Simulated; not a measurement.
These are results of an electronic-structure code, DFT PBE, scalar-relativistic, plane waves, PAW, not measurements. All cells share a 420 eV cutoff and Γ-centred k meshes spaced at most about 0.3 Å⁻¹ (about 0.25 or finer for metals, 2π included). Collinear spin in cells that started with moments and kept them past the coarse steps, no spin elsewhere.

These are static total energies at zero pressure.

Compare these two cells of Ti3N2O, each relaxed at this level.

A. (site moments Ti 0.3 (×3) μB)

```xyz
6
Lattice="4.9995 0.0000 0.0000 -2.4997 4.3297 0.0000 0.0000 0.0000 2.7297" Properties=species:S:1:pos:R:3 pbc="T T T"
Ti    0.8531    1.4777    0.0000
Ti   -1.6466    2.8520    0.0000
Ti    3.2932    0.0000    0.0000
N     2.4997    1.4432    1.3648
N     0.0000    2.8864    1.3648
O     0.0000    0.0000    1.3648
```

B. (site moments Ti 0.4, 0.3 (×2) μB)

```xyz
6
Lattice="2.8852 0.0000 0.0000 -1.4426 2.4986 0.0000 0.0000 0.0000 8.2080" Properties=species:S:1:pos:R:3 pbc="T T T"
Ti    1.4426    0.8329    0.0000
Ti    1.4426    0.8329    2.6770
Ti    1.4426    0.8329    5.5311
N     0.0000    0.0000    1.3845
N     0.0000    0.0000    6.8235
O     0.0000    0.0000    4.1040
```

Question: Which arrangement of the elements on these sites is preferred, and by what margin?

Answer: A is lower, by 8 meV/atom. The two share one framework of sites and differ in which element sits where. A has N and O ordered on tungsten carbide sites, space group P-62m (No. 189), 9.8 Å³/atom and no gap on its mesh; B has N and O ordered on tungsten carbide sites, space group P-6m2 (No. 187), 9.9 Å³/atom and no gap. Counting N or O atoms around Ti (for each partner element, those within 1.25 times its shortest distance or 1.15 times the sum of covalent radii, where it is the nearest in units of that sum or under 1.3), A and B both have Ti 6. Both come from invented guesses.

The k mesh leaves some 4 meV/atom of noise in the energy of each metallic cell. The magnetic state reached may not be the lowest. Cells relaxed within their symmetry can be saddle points.

Run times: of two of the runs behind this (PBE cell relaxation; inputs of 6 atoms), the shorter took 3.2 min of wall time and the longer 4.8 min, on one thread of Intel Xeon at 2.7 GHz. Launch command: `dft run input.yaml --threads 1 --pin off --max-ram 2560MiB --backend cpu --events-out ev --progress --plain --runs-dir out`. The hosts were shared, and the program was a development build.
